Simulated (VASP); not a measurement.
Runs of VASP 6.6.1 on CdTe. All rows change the cell; the cell of one of them follows. The structure is trigonal, space group R3m (No. 160). The conventional cell has a = 4.478 Å, b = 4.478 Å, c = 11.682 Å, α = 90.00°, β = 90.00°, γ = 120.00°. Cd (site symmetry 3m) is surrounded by 4 Te at 2.80 to 2.82 Å. Te (site symmetry 3m) is surrounded by 4 Cd at 2.80 to 2.82 Å. The cell was built by a generator and needn't be a form met in nature.

```csv
level,cell,k mesh,smearing,exchange at q = 0,grid for exact exchange (PRECFOCK),screening parameter,mesh quality,gap on the mesh (eV),pressure (GPa)
r2SCAN,epitaxial_111 strain -3.5%,6 × 6 × 6,gaussian 0.01 eV,-,-,-,not flagged,1.10,1.9
PBE,biaxial_xy strain +2.8%,6 × 6 × 6,fermi-dirac 0.02 eV,-,-,-,not flagged,0.44,-0.9
HSE06,shear_111 strain -1.2%,4 × 4 × 4,gaussian 0.01 eV,truncated,Normal,0.2079 1/A,not flagged,(c),(a)
HSE06,epitaxial_111 strain -3.5%,4 × 4 × 4,gaussian 0.01 eV,truncated,Normal,0.2079 1/A,coarse,1.39,(b)
```

Alike in all rows: task single point; potentials or basis VASP PAW PBE potentials, release 64 (Cd, Te); no spin polarisation; cutoff (eV) 520.

Problem. Fill in the values left out.

Solution. (a) 0.7; (b) 2.1; (c) 1.44.

Caveats: some runs use coarse meshes; spin-orbit coupling is left out, which moves the levels of the heavy elements; the PAW data sets were made with another functional, which shifts forces and pressure a little (some runs).

A k mesh can miss the band edges, and the runs leave out spin-orbit coupling on Cd, Te.

Wall times with 2 atoms in the input: PBE single point, 23 s; r2SCAN single point, 97 s; HSE06 single point (2 runs), 11 to 16 min each. They ran on one MPI rank of AMD EPYC 9R45 (Zen 5). Launch command: `mpirun -np 1 vasp_std > vasp.out`. This isn't a like-for-like benchmark. The hosts were shared, so the times are rough.
